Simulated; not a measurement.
All numbers below come from DFT PBE, scalar-relativistic, plane waves, PAW. The screen uses 420 eV, coarse Γ-centred meshes (up to 0.6 Å⁻¹ on the start cell), Gaussian smearing of 0.15 eV, tolerances of 0.08 eV/Å and 0.8 GPa and 16 steps at most, with the symmetry of each start kept. No spin polarisation. Energies are free energies per atom, good to about 0.1 eV/atom between metallic cells, end volumes are rough, and groups of ends are read at 0.1 Å.

Two trial cells of ScTl3SbBr3, not yet relaxed:

A.

```yaml
crystal:
  lattice:
    - [5.82588, 0.00000, 0.00000]
    - [-2.91294, 5.04536, 0.00000]
    - [0.00000, 0.00000, 9.50425]
  atoms:
    - { symbol: Sc, position: [0.00000, 0.00000, 0.50691] }
    - { symbol: Tl, position: [0.50000, 0.00000, 0.07270] }
    - { symbol: Tl, position: [0.00000, 0.50000, 0.07270] }
    - { symbol: Tl, position: [0.50000, 0.50000, 0.07270] }
    - { symbol: Sb, position: [0.00000, 0.00000, 0.07425] }
    - { symbol: Br, position: [0.50000, 0.00000, 0.81482] }
    - { symbol: Br, position: [0.00000, 0.50000, 0.81482] }
    - { symbol: Br, position: [0.50000, 0.50000, 0.81482] }
```

B.

```yaml
crystal:
  lattice:
    - [3.97277, 0.00000, 0.00000]
    - [0.00000, 3.97277, 0.00000]
    - [0.00000, 0.00000, 12.73739]
  atoms:
    - { symbol: Sc, position: [0.00000, 0.00000, 0.00000] }
    - { symbol: Tl, position: [0.50000, 0.50000, 0.26817] }
    - { symbol: Tl, position: [0.00000, 0.00000, 0.50000] }
    - { symbol: Tl, position: [0.50000, 0.50000, 0.73183] }
    - { symbol: Sb, position: [0.50000, 0.50000, 0.00000] }
    - { symbol: Br, position: [0.00000, 0.00000, 0.27111] }
    - { symbol: Br, position: [0.50000, 0.50000, 0.50000] }
    - { symbol: Br, position: [0.00000, 0.00000, 0.72889] }
```

Question: Which is lower as given, and which after relaxing?

Answer: As given, B is lower by 1.29 eV/atom. Relaxed, B is lower by 0.40 eV/atom, so the order holds. A goes from P6mm at 34.9 Å³/atom to P6mm at 30.8 Å³/atom and gains 1.46 eV/atom. B goes from P4/mmm at 25.1 Å³/atom to P4/mmm at 36.8 Å³/atom and gains 0.57 eV/atom. The closest pair in A goes from Tl–Br at 2.45 Å to Sc–Sb at 2.87 Å. The closest pair in B goes from Sc–Sb and Tl–Br at 2.81 Å to Sc–Br at 2.73 Å. At the end: counting Br or Sb atoms around Sc and Tl (for each partner element, those within 1.25 times its shortest distance or 1.15 times the sum of covalent radii, where it is the nearest in units of that sum or under 1.3; a plus sign parts groups by distance over the sum of covalent radii; the shortest distance is added where it exceeds 1.18 times the sum of covalent radii; a slash parts the counts of unlike sites), A has Sc 1+7, Tl 4 and B has Sc 6, Tl 4 from 3.2 Å/5.

No dispersion correction is applied, so the spacing and binding between layers, chains or molecules are poorly described (P4/mmm), and this can change margins and order among such cells. These runs have no spin–orbit coupling, which can matter for Sb and Tl.

Time and hardware: of two of the runs behind this (PBE cell relaxation; inputs of 8 atoms), the shorter needed 34 s of wall time and the longer 2.8 min, on one thread of Arm Neoverse V1. Launch command: `dft run input.yaml --threads 1 --pin off --max-ram 2560MiB --backend cpu --events-out ev --progress --plain --runs-dir out`. The hosts were shared, and the program was a development build.
